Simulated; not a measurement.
ZrS2, 3R-MoS2 type: a single-point calculation (r2SCAN). The cell was relaxed with r2SCAN+rVV10 and then strained (uniaxial -4.85 % along x, other directions held), with the atoms relaxed again with r2SCAN+rVV10; k points keep the names of the unstrained zone.

input.yaml:
```yaml
crystal:
  lattice:
    - [1.6959345124, 1.0290575378, 6.172789727]
    - [-1.6959345124, 1.0290575378, 6.172789727]
    - [0.0, -2.0581150757, 6.172789727]
  atoms:
    - { symbol: Zr, position: [0.002761997, 0.002761997, -0.0059015503] }
    - { symbol: S, position: [0.4168069329, 0.4168069329, 0.4235350859] }
    - { symbol: S, position: [0.2470977367, 0.2470977367, 0.2490331311] }
kpoints:
  mp_grid: { grid: [8, 8, 8] }
  band_path:
    path:
      - [0.0, 0.0, 0.0]
      - [-0.5, -0.5, -0.5]
      - [-0.5, -0.1851945194, -0.8148054806]
      - [-0.1851945194, 0.1851945194, -0.5]
      - [0.0, 0.0, -0.5]
      - [0.0, 0.3425972597, -0.3425972597]
      - [-0.3425972597, 0.0, -0.6574027403]
      - [-0.5, 0.0, -0.5]
      - [0.25, 0.25, -0.375]
      - [0.0, 0.0, -0.35]
    npoints: 1
hamiltonian:
  xc: r2scan
scf:
  occupations: { method: fermi_dirac, width: 0.02 }
  n_extra_bands: 4
output:
  forces: true
  stress: true
  eigenvalues: true
```

What the program printed (shortened):
```
scf.n_extra_bands = 4 over 12 filled bands (N_el = 24.0): the run solves 16 bands
Pseudopotential: Zr, paw, valence charge 12, recommended cutoff 500 eV (meta_gga)
Pseudopotential: S, paw, valence charge 6, recommended cutoff 500 eV (meta_gga)
Functional definition: r2SCAN
Crystal: 3 atoms, lattice volume = 64.637 Å³
Basis set: ecut = 500 eV, 1649 PW (Γ), FFT grids on a1−a2, a1−a3, a1
Symmetry: 2 space group operations
Space group: Cm (ITA 8)
k-points: 150 of 512 (time reversal used)
SCF iter   1: HF=-6011.266396 eV  Δρ=1.12e-2  dr2=1.95e-1
SCF iter   2: HF=-6011.348022 eV  Δρ=1.23e-2  dr2=3.34e-1
SCF iter   3: HF=-6011.290635 eV  Δρ=4.09e-3  dr2=6.64e-3
SCF iter   4: HF=-6011.291681 eV  Δρ=9.75e-4  dr2=1.11e-3
SCF iter   5: HF=-6011.291630 eV  Δρ=2.99e-4  dr2=1.23e-4
SCF iter   6: HF=-6011.291615 eV  Δρ=1.36e-4  dr2=1.45e-5
SCF iter   7: HF=-6011.291617 eV  Δρ=4.43e-5  dr2=8.84e-7
SCF iter   8: HF=-6011.291618 eV  Δρ=1.10e-5  dr2=3.16e-8
SCF 1 converged in 8 iterations: F = -6011.291618 eV  dr2 = 3.16e-8
NSCF: frozen V_eff on 10 k-points
Free energy (F): -6011.291618 eV
Fermi energy:    8.015876 eV
--- Forces (eV/Å), atoms counted from 1 ---
  atom   1  Zr      0.00000    -0.00536      0.00300
  atom   2  S       0.00000      0.00232    -0.04733
  atom   3  S       0.00000      0.00302      0.04435
--- Stress (GPa, compression-positive) ---
        9.280108       0.000000       0.000000
        0.000000       3.743366       0.065995
        0.000000       0.065995       1.252257
  P = ⅓ Tr σ = 4.7586 GPa (47.586 kbar)
--- Band table (eV; the first three rows and the last of 150) ---
  k-point 0: bands = […, 2.5802, 5.4884, 5.9097, 6.3972, 6.7843, 7.8540, 9.5573, 11.2575, 11.3664, 11.4118]
  k-point 1: bands = […, 2.7949, 5.0614, 5.9641, 6.0669, 6.5292, 7.7224, 9.3356, 11.1247, 11.5302, 11.7088]
  k-point 2: bands = […, 3.2189, 4.3022, 5.1653, 6.0179, 6.4619, 7.3068, 8.6146, 11.3434, 11.6532, 12.1890]
  k-point 149: bands = […, 3.7434, 5.4426, 5.7343, 5.8650, 6.4842, 6.8601, 10.3071, 11.1339, 11.4228, 11.5038]
```

The rows of the band table are 0: (0, 0, 0) = Γ, 1: (0, 0, 1/8), 2: (0, 0, 1/4), 149: (-1/2, -1/2, -1/2) = T.

The file bands.tsv (bands near the Fermi energy, numbered from 0, rounded):
```tsv
# k_distance	band_7	band_8	band_9	band_10	band_11	band_12	band_13	band_14	band_15
# fermi_ev = 8.015876
# [0, 0, 0] at k_distance = 0.000000
# [-0.5, -0.5, -0.5] at k_distance = 0.508942
# [-0.5, -0.1851945194, -0.8148054806] at k_distance = 1.633092
# [-0.1851945194, 0.1851945194, -0.5] at k_distance = 1.992149
# [0, 0, -0.5] at k_distance = 2.678267
# [0, 0.3425972597, -0.3425972597] at k_distance = 3.335795
# [-0.3425972597, 0, -0.6574027403] at k_distance = 3.679772
# [-0.5, 0, -0.5] at k_distance = 4.241847
# [0.25, 0.25, -0.375] at k_distance = 5.501243
# [0, 0, -0.35] at k_distance = 6.083680
# levels_relative_to = fermi_ev
0.000	-2.527	-2.106	-1.619	-1.232	-0.162	1.541	3.242	3.351	3.396
0.509	-2.573	-2.282	-2.151	-1.532	-1.156	2.291	3.118	3.407	3.488
1.633	-3.947	-3.497	-3.271	-2.514	-1.552	1.079	2.931	4.499	5.035
1.992	-4.011	-3.456	-3.290	-2.583	-1.455	1.074	2.996	4.498	5.017
2.678	-4.038	-3.544	-2.547	-1.195	-1.024	0.241	3.829	4.260	4.925
3.336	-3.955	-3.566	-3.265	-2.472	-1.539	1.106	2.927	4.522	5.012
3.680	-3.955	-3.566	-3.265	-2.472	-1.539	1.106	2.927	4.522	5.012
4.242	-4.201	-3.260	-2.879	-1.648	-1.627	0.532	3.757	4.245	4.525
5.501	-3.919	-3.425	-2.351	-1.414	-1.246	0.223	3.671	4.131	4.563
6.084	-3.947	-3.344	-2.336	-1.238	-1.023	0.226	3.693	3.791	4.671
```
In order the rows are Γ, T, H₂, H₀, L, S₀, S₂, F, (1/4, 1/4, -3/8), Γ–L (0.70).

The r2SCAN gap is indirect, 0.36 eV (Γ to Γ–L (0.75 of the way from Γ)), below the direct gap of 1.25 eV at Γ–L (0.70 of the way from Γ). (Strain can split the valleys, and only one was followed off the mesh: the true gap may be a little smaller.) The mean pressure at these positions is +4.76 GPa, compression counted positive. The largest force is 0.05 eV/Å.

These are computed values for a spin-unpolarised cell that may be hypothetical; none is a measurement.

Run time: the r2SCAN single point behind this (3 atoms in its input) took 10 s of wall time on 4 threads (processor not recorded). The program was a development build.
